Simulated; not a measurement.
Computed with DFT PBE, scalar-relativistic, plane waves, PAW. Settings: cutoff 420 eV, Γ-centred meshes spaced at most about 0.3 Å⁻¹, and about 0.25 Å⁻¹ or finer for metals (2π included), Gaussian smearing. No spin polarisation in the final relaxations.

These are static total energies at zero pressure.

Two relaxed structures of Zr3F2:

1.

```
CELL_PARAMETERS angstrom
5.43921 0.00000 0.00000
-2.71960 4.71049 0.00000
0.00000 0.00000 4.32042
ATOMIC_POSITIONS crystal
Zr 0.50000 0.00000 0.00000
Zr 0.00000 0.50000 0.00000
Zr 0.50000 0.50000 0.00000
F 0.00000 0.00000 0.50000
F 0.00000 0.00000 0.00000
```

2.

```
CELL_PARAMETERS angstrom
4.50753 0.00000 0.00000
0.00000 4.50753 0.00000
0.00000 0.00000 4.50753
ATOMIC_POSITIONS crystal
Zr 0.00000 0.50000 0.50000
Zr 0.50000 0.00000 0.50000
Zr 0.50000 0.50000 0.00000
F 0.50000 0.50000 0.50000
F 0.00000 0.00000 0.00000
```

Question: Which is lower in energy, and by how much?

Answer: Cell 2 is lower, by 0.63 eV/atom. Cell 1 has space group P6/mmm (No. 191), 22.1 Å³/atom and no gap on its mesh; cell 2 has space group Pm-3m (No. 221), 18.3 Å³/atom and no gap. The denser one is the lower, and pressure would at first widen the difference. In cell 1, around Zr lie 2 F at 2.72 Å and 4 Zr at 2.72 Å; around F on its first site lie 2 F at 2.16 Å (long contacts); F on its second site is surrounded by 2 F at 2.16 Å and 6 Zr at 2.72 Å. In cell 2, Zr has 2 F at 2.25 Å, 4 F at 3.19 Å and 8 Zr at 3.19 Å; F on its first site has 6 Zr at 2.25 Å; around F on its second site lie 12 Zr at 3.19 Å. Both come from invented guesses. A third cell relaxed alike, in R32, lies 0.58 eV/atom below the lower of the two.

A magnetic state wasn't ruled out in cells without spin, among them P6/mmm, Pm-3m. Cells relaxed within their symmetry can be saddle points.

Timing: 3 of the runs behind this (PBE cell relaxation; inputs of 5 atoms) needed 41 s to 4.3 min of wall time each, on one thread of Intel Xeon Platinum 8259CL (Skylake/Cascade Lake). Launch command: `dft run input.yaml --threads 1 --pin off --max-ram 2560MiB --backend cpu --events-out ev --progress --plain --runs-dir out`. The hosts were shared, so the times are rough. The program was a development build.
